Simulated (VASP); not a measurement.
# Si: response to an epitaxial strain

Si, Fd-3m (no. 227), 8 atoms in the cell. RPBE, relaxations at fixed in-plane lattice; PAW potentials Si (PBE set).

## Input

INCAR.step1:
```
PREC     = Accurate       # precision mode
ENCUT    = 450            # plane-wave cutoff, eV
EDIFF    = 1E-8           # SCF threshold, eV
ISMEAR   = 0              # smearing method
SIGMA    = 0.05           # smearing width, eV
LREAL    = F              # projectors in reciprocal space
LASPH    = T              # aspherical terms in the spheres
NELM     = 100            # most SCF steps
ALGO     = Normal         # electronic algorithm
LWAVE    = F              # write WAVECAR
LCHARG   = F              # write CHGCAR
GGA      = RP             # functional
IBRION   = 2              # ionic algorithm
NSW      = 60             # ionic steps
ISIF     = 3              # what is computed and relaxed
EDIFFG   = -0.002         # ionic threshold
POTIM    = 0.5            # step
KPAR     = 4             
```

INCAR.step2, as INCAR.step1 but for:
```
- EDIFFG = -0.002
+ EDIFFG = -5E-4
+ LATTICE_CONSTRAINTS = .FALSE. .FALSE. .TRUE.
```

KPOINTS:
```
Automatic mesh
0
Gamma
  6 6 6
  0 0 0
```

POSCAR.step1:
```
Si
1.0
    5.4437023700      0.0000000000      0.0000000000
    0.0000000000      5.4437023700      0.0000000000
    0.0000000000      0.0000000000      5.4437023700
Si
8
Direct
    0.5000000000      0.0000000000      0.5000000000
    0.2500000000      0.2500000000      0.2500000000
    0.5000000000      0.5000000000      0.0000000000
    0.2500000000      0.7500000000      0.7500000000
    0.0000000000      0.0000000000      0.0000000000
    0.7500000000      0.2500000000      0.7500000000
    0.0000000000      0.5000000000      0.5000000000
    0.7500000000      0.7500000000      0.2500000000
```

POSCAR.step2:
```
Si
1.0
    5.4972317118      0.0000000000      0.0000000000
    0.0000000000      5.4972317118      0.0000000000
    0.0000000000      0.0000000000      5.4972317118
Si
8
Direct
    0.5000000000      0.0000000000      0.5000000000
    0.2500000000      0.2500000000      0.2500000000
    0.5000000000      0.5000000000      0.0000000000
    0.2500000000      0.7500000000      0.7500000000
    0.0000000000      0.0000000000      0.0000000000
    0.7500000000      0.2500000000      0.7500000000
    0.0000000000      0.5000000000      0.5000000000
    0.7500000000      0.7500000000      0.2500000000
```

POSCAR.step4:
```
Si
1.0
    5.4697455532      0.0000000000      0.0000000000
    0.0000000000      5.4697455532      0.0000000000
    0.0000000000      0.0000000000      5.4972317118
Si
8
Direct
    0.5000000000      0.0000000000      0.5000000000
    0.2500000000      0.2500000000      0.2500000000
    0.5000000000      0.5000000000      0.0000000000
    0.2500000000      0.7500000000      0.7500000000
    0.0000000000      0.0000000000      0.0000000000
    0.7500000000      0.2500000000      0.7500000000
    0.0000000000      0.5000000000      0.5000000000
    0.7500000000      0.7500000000      0.2500000000
```

POSCAR.step6:
```
Si
1.0
    5.4834886325      0.0000000000      0.0000000000
    0.0000000000      5.4834886325      0.0000000000
    0.0000000000      0.0000000000      5.4972317118
Si
8
Direct
    0.5000000000      0.0000000000      0.5000000000
    0.2500000000      0.2500000000      0.2500000000
    0.5000000000      0.5000000000      0.0000000000
    0.2500000000      0.7500000000      0.7500000000
    0.0000000000      0.0000000000      0.0000000000
    0.7500000000      0.2500000000      0.7500000000
    0.0000000000      0.5000000000      0.5000000000
    0.7500000000      0.7500000000      0.2500000000
```

POSCAR.step8:
```
Si
1.0
    5.5109747911      0.0000000000      0.0000000000
    0.0000000000      5.5109747911      0.0000000000
    0.0000000000      0.0000000000      5.4972317118
Si
8
Direct
    0.5000000000      0.0000000000      0.5000000000
    0.2500000000      0.2500000000      0.2500000000
    0.5000000000      0.5000000000      0.0000000000
    0.2500000000      0.7500000000      0.7500000000
    0.0000000000      0.0000000000      0.0000000000
    0.7500000000      0.2500000000      0.7500000000
    0.0000000000      0.5000000000      0.5000000000
    0.7500000000      0.7500000000      0.2500000000
```

POSCAR.step10:
```
Si
1.0
    5.5247178704      0.0000000000      0.0000000000
    0.0000000000      5.5247178704      0.0000000000
    0.0000000000      0.0000000000      5.4972317118
Si
8
Direct
    0.5000000000      0.0000000000      0.5000000000
    0.2500000000      0.2500000000      0.2500000000
    0.5000000000      0.5000000000      0.0000000000
    0.2500000000      0.7500000000      0.7500000000
    0.0000000000      0.0000000000      0.0000000000
    0.7500000000      0.2500000000      0.7500000000
    0.0000000000      0.5000000000      0.5000000000
    0.7500000000      0.7500000000      0.2500000000
```

Commands (each step's output is kept before the next begins):
```
cat potpaw_PBE.64/Si/POTCAR > POTCAR
cp INCAR.step1 INCAR
cp POSCAR.step1 POSCAR
mpirun -np 4 vasp_std > vasp.out
# POSCAR: the relaxed cell with a and b scaled by 1
cp INCAR.step2 INCAR
cp POSCAR.step2 POSCAR
mpirun -np 4 vasp_std > vasp.out
cp CONTCAR POSCAR
mpirun -np 4 vasp_std > vasp.out
# POSCAR: the relaxed cell with a and b scaled by 0.995
cp POSCAR.step4 POSCAR
mpirun -np 4 vasp_std > vasp.out
cp CONTCAR POSCAR
mpirun -np 4 vasp_std > vasp.out
# POSCAR: the relaxed cell with a and b scaled by 0.9975
cp POSCAR.step6 POSCAR
mpirun -np 4 vasp_std > vasp.out
cp CONTCAR POSCAR
mpirun -np 4 vasp_std > vasp.out
# POSCAR: the relaxed cell with a and b scaled by 1.0025
cp POSCAR.step8 POSCAR
mpirun -np 4 vasp_std > vasp.out
cp CONTCAR POSCAR
mpirun -np 4 vasp_std > vasp.out
# POSCAR: the relaxed cell with a and b scaled by 1.005
cp POSCAR.step10 POSCAR
mpirun -np 4 vasp_std > vasp.out
cp CONTCAR POSCAR
mpirun -np 4 vasp_std > vasp.out
```

## Result

- d ln c / d ln a, c relaxed at each in-plane lattice: -0.71
- Biaxial modulus (GPa): 166

Cells held at set in-plane strains, c relaxed:

| In-plane strain (%) | c (Å) | In-plane stress (GPa, compression positive) | Energy (meV/atom) | Gap on the mesh (eV) |
|---|---|---|---|---|
| -0.5 | 5.5170 | 0.84 | 0.6 | 0.64 |
| -0.2 | 5.5073 | 0.42 | 0.1 | 0.67 |
| 0.0 | 5.4974 | 0.00 | 0.0 | 0.70 |
| 0.2 | 5.4878 | -0.41 | 0.1 | 0.66 |
| 0.5 | 5.4781 | -0.81 | 0.5 | 0.62 |

VASP 6.6.1 took 263 s on 4 cores (AMD EPYC 9R45 (Zen 5)), a shared host.
